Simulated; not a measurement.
Calculated with an electronic-structure code: KBiTe₂, single run

input.yaml:

```yaml
crystal:
  lattice:
    - [4.388611, 0.0, 0.0]
    - [-2.194306, 3.800653, 0.0]
    - [-2.194306, 1.266881, 7.899895]
  atoms:
    - { symbol: Bi, position: [0.5, 0.5, 0.5] }
    - { symbol: K, position: [0.0, 0.0, 0.0] }
    - { symbol: Te, position: [0.23852, 0.76148, 0.71556] }
    - { symbol: Te, position: [0.76148, 0.23852, 0.28444] }
  symmetry: { tolerance: 0.0003 }
kpoints:
  mp_grid: { grid: [5, 5, 5], shift: [0, 0, 0] }
magnetization:
  spin_polarized: false
scf:
  occupations: { method: fermi_dirac }
hamiltonian:
  pseudopotentials: { kind: paw }
  xc: pbe
basis:
  ecutwfc: 420
  xc_grid: 2
output:
  forces: true
  stress: true
  eigenvalues: true
  write_density: true
  write_potential: true
  elf: true
  volumetric_format: npy
```

Run with:

```bash
dft run input.yaml --threads 1 --pin off --max-ram 2560MiB --backend cpu --events-out ev --progress --plain --runs-dir out
```

Origin of the cell: a known structure type with other elements, at an estimated volume, so it need not be a known compound.

The smearing width isn't typed, so it takes its default of 0.1 eV.

Output (shortened):

```
Warning: crystal.lattice misses the space group found at crystal.symmetry.tolerance 3.0e-4 in a digit that the deck types, which is why this is a warning: making the lattice exact moves one o […]
Pseudopotentials: kind: paw
Pseudopotential: Bi, paw, valence charge 15, recommended cutoff 420 eV (normal), Bi.paw
Pseudopotential: K, paw, valence charge 9, recommended cutoff 420 eV (normal), K.paw
Pseudopotential: Te, paw, valence charge 16, recommended cutoff 420 eV (normal), Te.paw
Functional definition: PBE
  exchange = pbe_x(kappa = kappa, mu = beta*pi^2/3)
  correlation = pbe_c(beta = beta)
Crystal: 4 atoms, lattice volume = 131.767 Å³
Basis set: ecut = 420 eV, 2607 PW (Γ), exchange–correlation on 60×60×120 points (8 copies of the dense FFT grid, shifted against one another)
Bands: 34, of which v1, the nominal top of the filled ones, is band 28 counted from 1 (27 counted from 0)
Symmetry: 12 space group operations
[… 8 lines left out …]
Initial density: superposition of atomic densities (neutral atoms: chi_scale 0, normalization atom), corrected by the library's trained network
Functional: x = pbe(κ = 0.804, μ = 0.219515), c = pbe(β = 0.066725)
SCF iter   1: F=—  HF=-27896.415699 eV  Δρ=9.03e-4  dr2=1.65e-3
SCF iter   2: F=—  HF=-27896.413239 eV  Δρ=5.07e-4  dr2=3.80e-4
SCF iter   3: F=—  HF=-27896.413330 eV  Δρ=1.84e-4  dr2=4.03e-5
SCF iter   4: F=—  HF=-27896.413383 eV  Δρ=6.47e-5  dr2=4.58e-6
SCF iter   5: F=—  HF=-27896.413388 eV  Δρ=1.34e-5  dr2=2.62e-7
SCF iter   6: F=-27896.413389 eV  HF=-27896.413389 eV  Δρ=4.68e-6  dr2=7.21e-8
SCF 1 converged in 6 iterations: F = -27896.413389 eV  dr2 = 7.21e-8
SCF converged after 6 iterations
Free energy (F): -27896.413389 eV
Harris-Foulkes:  -27896.413389 eV  (|F-HF|=3.85e-8)
Internal energy: -27896.412914 eV  (E = F + TS)
E sigma→0 (E₀):  -27896.413151 eV
Entropy (-TS):   -0.000475 eV (-0.119 meV/atom)
Fermi energy:    8.454871 eV
--- Per-component energies (eV) ---
  E_band       = -724.809088
  E_kinetic    = 921.949336
  E_local      = -5102.055019  (includes V_loc(G=0)·N_el)
  E_nonlocal   = -45.069525
  E_hartree    = 2548.947554
  E_xc         = -538.518945
  E_vxc        = -521.880141  (∫ρ·V_xc dr)
  E_paw        = -20769.909889  (= ΣΔE_a)
  E_vpaw       = -1075.658216  (= ΣTr[D̂ρ^β])
  E_aug_tail   = -0.000837  (compensation charges beyond the density's cutoff)
  E_ewald      = -4911.755588
  E_smearing   = -0.000475  (= −TS)
  Σ components = -27896.413389   (vs F -27896.413389, Δ=0.00e0)
--- Forces (eV/Å), atoms counted from 1 ---
  atom   1  Bi    -0.000000     0.000000     0.000000
  atom   2  K     -0.000000     0.000000     0.000000
  atom   3  Te    -0.000000    -0.000000     0.612026
  atom   4  Te     0.000000     0.000000    -0.612026
  max |Σ_I F_I| component: 1.11e-16 eV/Å
--- Stress (GPa, compression-positive) ---
        5.986215       0.000000      -0.000000
        0.000000       5.986215      -0.000000
       -0.000000      -0.000000       6.125660
  P = ⅓ Tr σ = 6.0327 GPa (60.327 kbar)
```

Caveats: no spin-orbit coupling, though heavy elements are present.

The run took 7.5 s on 1 thread of Arm Neoverse V1, on a shared host, peak memory 0.41 GiB, from the program's own first density.
